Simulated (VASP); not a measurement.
# K (C2/c) in VASP: further runs

One crystal, K, is run at these levels: BLYP; tasks: single point.

Program: VASP 6.6.1. These are calculated values, not measurements. Logs are shortened: lines on timing, memory, paths and dates and some standing lists are left out, and cuts for length are marked.

## 1. The crystal as given

The structure is monoclinic, space group C2/c (No. 15). The conventional cell has a = 4.764 Å, b = 8.340 Å, c = 7.675 Å, α = 90.00°, β = 90.12°, γ = 90.00°.

This isn't the form of K at room conditions, which is bcc.

## 2. Single point, BLYP

File INCAR:

```
AGGAC = 1.0
AGGAX = 1.0
ALDAC = 0.0
ALDAX = 1.0
ALGO = Fast
EDIFF = 1E-7
ENCUT = 520
GGA = B5
ISIF = 2
ISMEAR = -1
LASPH = True
LCHARG = True
LELF = True
LREAL = False
LVHAR = True
LWAVE = False
NBANDS = 16
NELM = 60
PREC = Accurate
SIGMA = 0.1
```

File KPOINTS:

```
k-points
0
Gamma
  14 14 7
```

File POSCAR:

```
K
1.0
   -3.2322000323      2.6647373895      2.3477968703
    2.6647373895     -3.2322000323      2.3477968703
    5.9148273663      5.9148273663     -3.3871057399
K
2
Direct
    0.9592493784      0.0407506216      0.0000000000
    0.7907506216      0.2092493784      0.5000000000
```

Potentials or basis: VASP PAW PBE potentials, release 64 (K_sv).

On the command line:

```bash
$ cat potpaw_PBE.64/K_sv/POTCAR > POTCAR
$ mpirun -np 1 vasp_std > vasp.out
```

OUTCAR:

```text
EDIFF = 1E-7
   ENCUT = 520
   GGA = B5
   ISIF = 2
   ISMEAR = -1
   LASPH = True
   LREAL = False
   NELM = 60
   PREC = Accurate

 ion  position               nearest neighbor table
   1  0.959  0.041  0.000-
   2  0.791  0.209  0.500-

  Warning from LATTYP: Got some problem with cell dimensions!
  Tried to take original basis but could not verify dimensions!
  LATTYP: Found a base centered monoclinic cell.
 ALAT       =     4.7636780201
 B/A-ratio  =     1.7506491504
 C/A-ratio  =     1.6110834971
 COS(beta)  =    -0.0020587858

  Lattice vectors:

 A1 = (   3.2322000323,  -2.6647373895,  -2.3477968703)
 A2 = (  -2.6647373895,   3.2322000323,  -2.3477968703)
 A3 = (   5.3473647235,   5.3473647235,   1.3084880007)

Analysis of symmetry for initial positions (statically):
=====================================================================
 Subroutine PRICEL returns:
 Original cell was already a primitive cell.

 Routine SETGRP: Setting up the symmetry group for a
 base centered monoclinic supercell.

 Subroutine GETGRP returns: Found  4 space group operations
 (whereof  2 operations were pure point group operations)
 out of a pool of  4 trial point group operations.

The static configuration has the point symmetry C_2 .
 The point group associated with its full space group is C_2h.

Analysis of symmetry for dynamics (positions and initial velocities):
=====================================================================
 Subroutine PRICEL returns:
 Original cell was already a primitive cell.

 Routine SETGRP: Setting up the symmetry group for a
 base centered monoclinic supercell.

 Subroutine GETGRP returns: Found  4 space group operations
 (whereof  2 operations were pure point group operations)
 out of a pool of  4 trial point group operations.

The dynamic configuration has the point symmetry C_2 .
 The point group associated with its full space group is C_2h.

 Subroutine INISYM returns: Found  4 space group operations
 (whereof  2 operations are pure point group operations),
 and found     1 'primitive' translations

----------------------------------------------------------------------------------------

                                     Primitive cell

  volume of cell :     152.4451

  direct lattice vectors                    reciprocal lattice vectors
    -3.232200032  2.664737389  2.347796870    -0.019279137  0.150300414  0.228799538
     2.664737389 -3.232200032  2.347796870     0.150300414 -0.019279137  0.228799538
     5.914827366  5.914827366 -3.387105740     0.090818346  0.090818346  0.021950800

  length of vectors
     4.802092518  4.802092518  9.024569288     0.274428731  0.274428731  0.130298817

  position of ions in fractional coordinates (direct lattice)
     0.959249378  0.040750622  0.000000000
     0.790750622  0.209249378  0.500000000

  ion indices of the primitive-cell ions
   primitive index   ion index
                 1           1
                 2           2

----------------------------------------------------------------------------------------

 KPOINTS: k-points

Automatic generation of k-mesh.
 Grid dimensions read from file:
 generate k-points for:   14   14    7

 Generating k-lattice:

  Cartesian coordinates                     Fractional coordinates (reciprocal lattice)
    -0.001377081  0.010735744  0.016342824     0.071428571 -0.000000000  0.000000000
     0.010735744 -0.001377081  0.016342824    -0.000000000  0.071428571  0.000000000
     0.012974049  0.012974049  0.003135829    -0.000000000 -0.000000000  0.142857143

  Length of vectors
     0.019602052  0.019602052  0.018614117

  Shift w.r.t. Gamma in fractional coordinates (k-lattice)
     0.000000000  0.000000000  0.000000000

 Subroutine IBZKPT returns following result:
 ===========================================

 Found    372 irreducible k-points:

 Following reciprocal coordinates:
            Coordinates               Weight
  0.000000  0.000000  0.000000      1.000000
  0.071429 -0.000000  0.000000      4.000000
  0.142857 -0.000000  0.000000      4.000000
  0.214286  0.000000  0.000000      4.000000
  0.285714  0.000000  0.000000      4.000000
  0.357143 -0.000000  0.000000      4.000000
[... 16 lines left out ...]
  0.214286  0.142857  0.000000      4.000000
  0.285714  0.142857  0.000000      4.000000
 [... further k-points ...]
   k-points           NKPTS =    372   k-points in BZ     NKDIM =    372   number of bands    NBANDS=     16
   number of dos      NEDOS =    301   number of ions     NIONS =      2
   total plane-waves  NPLWV =  90720
   dimension x,y,z NGX =    36 NGY =   36 NGZ =   70
   dimension x,y,z NGXF=    72 NGYF=   72 NGZF=  140
   ions per type =               2
   NGX,Y,Z   is equivalent  to a cutoff of  12.46, 12.46, 12.90 a.u.
   NGXF,Y,Z  is equivalent  to a cutoff of  24.93, 24.93, 25.79 a.u.
 SYSTEM =  unknown system
   PREC   = accura    normal or accurate (medium, high low for compatibility)
   ISTART =      0    job   : 0-new  1-cont  2-samecut
   ICHARG =      2    charge: 1-file 2-atom 10-const
   ISPIN  =      1    spin polarized calculation?
   LNONCOLLINEAR =      F non collinear calculations
   LSORBIT =      F    spin-orbit coupling
   LASPH  =      T    aspherical Exc in radial PAW
   ENCUT  =  520.0 eV  38.22 Ry    6.18 a.u.   8.93  8.93 16.78*2*pi/ulx,y,z
   NELM   =     60;   NELMIN=  2; NELMDL= -5     # of ELM steps
   EDIFF  = 0.1E-06   stopping-criterion for ELM
   LREAL  =      F    real-space projection
   EDIFFG = 0.1E-05   stopping-criterion for IOM
   NSW    =      0    number of steps for IOM
   IBRION =     -1    ionic relax: 0-MD 1-quasi-New 2-CG
   NFREE  =      0    steps in history (QN), initial steepest desc. (CG)
   ISIF   =      2    stress and relaxation
   ISYM   =      2    0-nonsym 1-usesym 2-fastsym
   POTIM  = 0.5000    time-step for ionic-motion
   TEBEG  =    0.0;   TEEND  =   0.0 temperature during run
   PSTRESS=    0.0 pullay stress
   NELECT =      18.0000    total number of electrons
   NUPDOWN=      -1.0000    fix difference up-down
   EMIN   =  10.00;   EMAX   =-10.00  energy-range for DOS
   EFERMI =   0.00;   METHOD = LEGACY
   ISMEAR =    -1;   SIGMA  =   0.10  broadening in eV -4-tet -1-fermi 0-gaus
   EFERMI_NEDOS =   21; number of points for ismear=-14 and -15
   IALGO  =     68    algorithm
   IMIX   =      4    mixing-type and parameters
     AMIX     =   0.40;   BMIX     =  1.00
     AMIX_MAG =   1.60;   BMIX_MAG =  1.00
  volume/ion in A,a.u.               =      76.22       514.38
  Fermi-wavevector in a.u.,A,eV,Ry     =   0.803146  1.517726  8.776350  0.645044
  Thomas-Fermi vector in A             =   1.910958
   LORBIT       =      0    0 simple, 1 ext, 2 COOP (PROOUT), +10 PAW based schemes
   GGA     = B5    functional components
   LHFCALC =     F    Hartree Fock is set to
   AEXX    =    0.0000 exact exchange contribution
   IVDW    =     0    specifies the selected vdW correction
   LEPSILON=     F    determine dielectric tensor
   LRPA    =     F    only Hartree local field effects (RPA)
 non-spin polarized calculation
 RMM-DIIS sequential band-by-band and
  energy-cutoff  :      520.00
  volume of cell :      152.45
 maximum number of plane-waves:      4133
   NGX = 17   NGY = 17   NGZ = 33

 number of electron      18.0000000 magnetization

 Free energy of the ion-electron system (eV)
  ---------------------------------------------------
  ext. energy  EPLUGINS =         0.00000000
  ---------------------------------------------------
  free energy    TOTEN  =        -1.43704180 eV

  energy without entropy =       -1.38486572  energy(sigma->0) =       -1.41095376

 E-fermi :   0.2266     XC(G=0):  -5.1796

 val. band max:        0.2207689624   @ k =   0.2857   0.0714   0.0000
 cond. band min:       0.2271359420   @ k =  -0.2857   0.2857   0.2857
 fundamental gap:      0.0063669796
 Fermi energy:         0.2265680784

 k-point     1 :       0.0000    0.0000    0.0000
  band No.  band energies     occupation
      1     -32.0485      2.00000
      2     -32.0450      2.00000
      3     -15.6462      2.00000
      4     -15.5963      2.00000
      5     -15.5956      2.00000
      6     -15.5869      2.00000
[... 8 lines left out ...]
     15       4.3846      0.00000
     16       4.4450      0.00000

 k-point     2 :       0.0714   -0.0000    0.0000
  band No.  band energies     occupation
      1     -32.0483      2.00000
      2     -32.0450      2.00000
      3     -15.6445      2.00000
      4     -15.5978      2.00000
      5     -15.5967      2.00000
      6     -15.5892      2.00000
[... 8 lines left out ...]
     15       4.3015      0.00000
     16       4.4295      0.00000

 k-point     3 :       0.1429   -0.0000    0.0000
  band No.  band energies     occupation
      1     -32.0478      2.00000
      2     -32.0450      2.00000
      3     -15.6400      2.00000
      4     -15.6029      2.00000
      5     -15.5982      2.00000
      6     -15.5966      2.00000
[... 8 lines left out ...]
     15       4.1317      0.00000
     16       4.4280      0.00000

 k-point     4 :       0.2143    0.0000    0.0000
  band No.  band energies     occupation
      1     -32.0471      2.00000
      2     -32.0449      2.00000
      3     -15.6347      2.00000
      4     -15.6097      2.00000
      5     -15.6069      2.00000
      6     -15.6002      2.00000
[... 8 lines left out ...]
     15       4.1919      0.00000
     16       4.3466      0.00000
[... 324 lines left out ...]
 k-point    22 :       0.1429    0.1429    0.0000
  band No.  band energies     occupation
      1     -32.0466      2.00000
      2     -32.0450      2.00000
      3     -15.6319      2.00000
      4     -15.6152      2.00000
      5     -15.6084      2.00000
      6     -15.6016      2.00000
[... 8 lines left out ...]
     15       3.9209      0.00000
     16       4.4269      0.00000

 k-point    23 :       0.2143    0.1429    0.0000
  band No.  band energies     occupation
      1     -32.0459      2.00000
      2     -32.0449      2.00000
      3     -15.6325      2.00000
      4     -15.6251      2.00000
      5     -15.6078      2.00000
      6     -15.6047      2.00000
[... 8 lines left out ...]
     15       3.7647      0.00000
     16       4.3988      0.00000

 k-point    24 :       0.2857    0.1429    0.0000
  band No.  band energies     occupation
      1     -32.0452      2.00000
      2     -32.0448      2.00000
      3     -15.6359      2.00000
      4     -15.6331      2.00000
      5     -15.6083      2.00000
      6     -15.6061      2.00000
[... 8 lines left out ...]
     15       3.9247      0.00000
     16       4.3032      0.00000

 [... further k-points ...]
[... 5 lines left out ...]
  --------------------------------------------------------------------------------------
  -------------------------------------------------------------------------------------
  Total       -0.0015440     -0.0015440     -0.0060850      0.0297914      0.0027260      0.0027260
  in kB       -0.0162271     -0.0162271     -0.0639526      0.3131036      0.0286495      0.0286496
  external PRESSURE =      -0.0321356 kB  Pullay stress =       0.0000000 kB

 VOLUME and BASIS-vectors are now :
 -----------------------------------------------------------------------------
  energy-cutoff  :      520.00
  volume of cell :      152.45
      direct lattice vectors                 reciprocal lattice vectors
    -3.232200032  2.664737389  2.347796870    -0.019279137  0.150300414  0.228799538
     2.664737389 -3.232200032  2.347796870     0.150300414 -0.019279137  0.228799538
     5.914827366  5.914827366 -3.387105740     0.090818346  0.090818346  0.021950800

 POSITION                                       TOTAL-FORCE (eV/Angst)
 -----------------------------------------------------------------------------------
     -2.99190      2.42443      2.34780        -0.000639      0.000639     -0.000000
      0.95914      4.38822      0.65424         0.000639     -0.000639      0.000000
 -----------------------------------------------------------------------------------
    total drift:                                0.000000      0.000000     -0.000000

  FREE ENERGIE OF THE ION-ELECTRON SYSTEM (eV)
  ---------------------------------------------------
  free  energy   TOTEN  =        -1.4370418011 eV

  energy  without entropy=       -1.3848657165  energy(sigma->0) =       -1.41095376
```

It took 15 min on 1 thread of AMD EPYC 9R14 (Zen 4), shared host; peak memory 0.78 GiB.

Results:

```
Free energy            : -1.4370 eV
Pressure               : 0.0 GPa
Band gap on the k mesh : none (metal or under the smearing width)
```

Caveat: the PAW data sets were made with another functional, which shifts forces and pressure a little.

## 3. Single point, BLYP

This run uses another cell than the first one, of 70.12 Å³/atom, 0.920 times its volume.

File INCAR:

```
SYSTEM = K
PREC = Accurate
ENCUT = 520
EDIFF = 1E-6
ISMEAR = -1
SIGMA = 0.1
LREAL = .False.
LASPH = .True.
NELM = 100
ALGO = Fast
ISIF = 2
LWAVE = .False.
LCHARG = .False.
GGA = B5
ALDAX = 1.0
AGGAX = 1.0
AGGAC = 1.0
ALDAC = 0.0
NBANDS = 16
```

File KPOINTS:

```
regular mesh
0
Gamma
  10 10 5
  0 0 0
```

File POSCAR:

```
K
1.0
   -3.1436016355      2.5916938098      2.2834410023
    2.5916938098     -3.1436016355      2.2834410023
    5.7526950055      5.7526950055     -3.2942611958
K
2
Direct
    0.9592493784      0.0407506216      0.0000000000
    0.7907506216      0.2092493784      0.5000000000
```

Potentials or basis: VASP PAW PBE potentials, release 64 (K_sv).

On the command line:

```bash
$ cat potpaw_PBE.64/K_sv/POTCAR > POTCAR
$ mpirun -np 1 vasp_std > vasp.out
```

Wall time 4.7 min (1 thread of AMD EPYC 9R14 (Zen 4), shared host); peak memory 0.41 GiB.

It converged, with:

- Free energy: -1.4251 eV
- Pressure: 0.3 GPa
- Band gap on the k mesh: none (metal or under the smearing width)

Levels at points of the mesh, in eV from the Fermi level:
| k point | band 7 | band 8 | band 9 | band 10 | band 11 | band 12 |
| --- | --- | --- | --- | --- | --- | --- |
| (0.00, 0.00, 0.00) | -15.76 | -15.76 | -2.23 | 0.31 | 0.73 | 3.85 |
| (0.50, 0.00, 0.00) | -15.78 | -15.78 | 0.58 | 0.59 | 0.95 | 0.95 |
| (0.50, 0.50, 0.00) | -15.78 | -15.77 | 0.03 | 0.28 | 1.66 | 1.90 |

Caveat: the PAW data sets were made with another functional, which shifts forces and pressure a little.

## 4. Single point, BLYP

This run uses another cell than the first one, of 67.08 Å³/atom, 0.880 times its volume.

File INCAR:

```
SYSTEM = K
PREC = Accurate ; ENCUT = 520
EDIFF = 1E-6 ; ISMEAR = -1
SIGMA = 0.1 ; LREAL = .False.
LASPH = .True. ; NELM = 60
ALGO = Fast ; ISIF = 2
LWAVE = .False. ; LCHARG = .False.
GGA = B5 ; ALDAX = 1.0
AGGAX = 1.0 ; AGGAC = 1.0
ALDAC = 0.0 ; NBANDS = 16
```

File KPOINTS:

```
Automatic mesh
0
Gamma
  10 10 5
  0 0 0
```

File POSCAR:

```
K
1.0
   -3.0973654833      2.5535751284      2.2498561089
    2.5535751284     -3.0973654833      2.2498561089
    5.6680842588      5.6680842588     -3.2458091400
K
2
Direct
    0.9592493784      0.0407506216      0.0000000000
    0.7907506216      0.2092493784      0.5000000000
```

Potentials or basis: VASP PAW PBE potentials, release 64 (K_sv).

On the command line:

```bash
$ cat potpaw_PBE.64/K_sv/POTCAR > POTCAR
$ mpirun -np 1 vasp_std > vasp.out
```

OUTCAR:

```text
SYSTEM = K
   PREC = Accurate
   ENCUT = 520
   EDIFF = 1E-6
   ISMEAR = -1
   LREAL = .False.
   LASPH = .True.
   NELM = 60
   ISIF = 2
   GGA = B5

 ion  position               nearest neighbor table
   1  0.959  0.041  0.000-
   2  0.791  0.209  0.500-

  Warning from LATTYP: Got some problem with cell dimensions!
  Tried to take original basis but could not verify dimensions!
  LATTYP: Found a base centered monoclinic cell.
 ALAT       =     4.5649562915
 B/A-ratio  =     1.7506491504
 C/A-ratio  =     1.6110834972
[... 200 lines left out ...]
      6     -15.2219      2.00000
[... 433 lines left out ...]
      3     -15.2930      2.00000
      4     -15.2915      2.00000
      5     -15.2784      2.00000
      6     -15.2634      2.00000
[... 8 lines left out ...]
     15       4.2146      0.00000
     16       5.2553      0.00000

 [... further k-points ...]
[... 5 lines left out ...]
  --------------------------------------------------------------------------------------
  -------------------------------------------------------------------------------------
  Total        0.4302208      0.4302208      0.4262719      0.0315396      0.0030561      0.0030561
  in kB        5.1381388      5.1381388      5.0909778      0.3766780      0.0364989      0.0364990
  external PRESSURE =       5.1224184 kB  Pullay stress =       0.0000000 kB

 VOLUME and BASIS-vectors are now :
 -----------------------------------------------------------------------------
  energy-cutoff  :      520.00
  volume of cell :      134.15
      direct lattice vectors                 reciprocal lattice vectors
    -3.097365483  2.553575128  2.249856109    -0.020118397  0.156843293  0.238759642
     2.553575128 -3.097365483  2.249856109     0.156843293 -0.020118397  0.238759642
     5.668084259  5.668084259 -3.245809140     0.094771852  0.094771852  0.022906362

 POSITION                                       TOTAL-FORCE (eV/Angst)
 -----------------------------------------------------------------------------------
     -2.86709      2.32330      2.24986        -0.001135      0.001135     -0.000000
      0.91913      4.20516      0.62695         0.001135     -0.001135      0.000000
 -----------------------------------------------------------------------------------
    total drift:                                0.000000      0.000000     -0.000000

  FREE ENERGIE OF THE ION-ELECTRON SYSTEM (eV)
  ---------------------------------------------------
  free  energy   TOTEN  =        -1.4093931409 eV

  energy  without entropy=       -1.3592595784  energy(sigma->0) =       -1.38432636
```

stdout:

```text
POSCAR found type information on POSCAR K
 POSCAR found :  1 types and       2 ions
 scaLAPACK will be used
 -----------------------------------------------------------------------------
|                                                                             |
|                                                                             |
|     You enforced a specific xc type in the INCAR file but a different       |
|     I HOPE YOU KNOW WHAT YOU ARE DOING!                                     |
|                                                                             |
 -----------------------------------------------------------------------------

 LDA part: xc-table for (Slater(with rela. corr.)+VWN5), standard interpolation
 POSCAR, INCAR and KPOINTS ok, starting setup
 FFT: planning ... GRIDC
 FFT: planning ... GRID_SOFT
 FFT: planning ... GRID
 WAVECAR not read
 entering main loop
WARNING in EDDRMM: call to ZHEGV failed, returncode =   6  3      9
WARNING in EDDRMM: call to ZHEGV failed, returncode =   6  3     15
```

Run time: 4 min. Hardware: 1 thread of AMD EPYC 9R14 (Zen 4), shared host; peak memory 0.39 GiB.

What came out:

```
Free energy            : -1.4094 eV
Pressure               : 0.5 GPa
Band gap on the k mesh : none (metal or under the smearing width)
```

Caveat: the PAW data sets were made with another functional, which shifts forces and pressure a little.

## 5. Overview

| cell | k mesh | further INCAR settings | gap on the mesh (eV) | pressure (GPa) |
| --- | --- | --- | --- | --- |
| C2/c, 76.22 Å³/atom | 14 × 14 × 7 | ALGO = Fast; EDIFF = 1e-07; NBANDS = 16 | none | 0.0 |
| C2/c, 70.12 Å³/atom | 10 × 10 × 5 | ALGO = Fast; EDIFF = 1e-06; NBANDS = 16 | none | 0.3 |
| C2/c, 67.08 Å³/atom | 10 × 10 × 5 | ALGO = Fast; EDIFF = 1e-06; NBANDS = 16 | none | 0.5 |

Alike in all rows: task single point; level BLYP; potentials or basis VASP PAW PBE potentials, release 64 (K_sv); no spin polarisation; cutoff (eV) 520; smearing fermi-dirac 0.1 eV.

Every run on the cell as given and a fine mesh finds a metal.

Caveats: the PAW data sets were made with another functional, which shifts forces and pressure a little.

Total energies depend on the potentials used, so only differences within one code and one set of settings carry meaning.
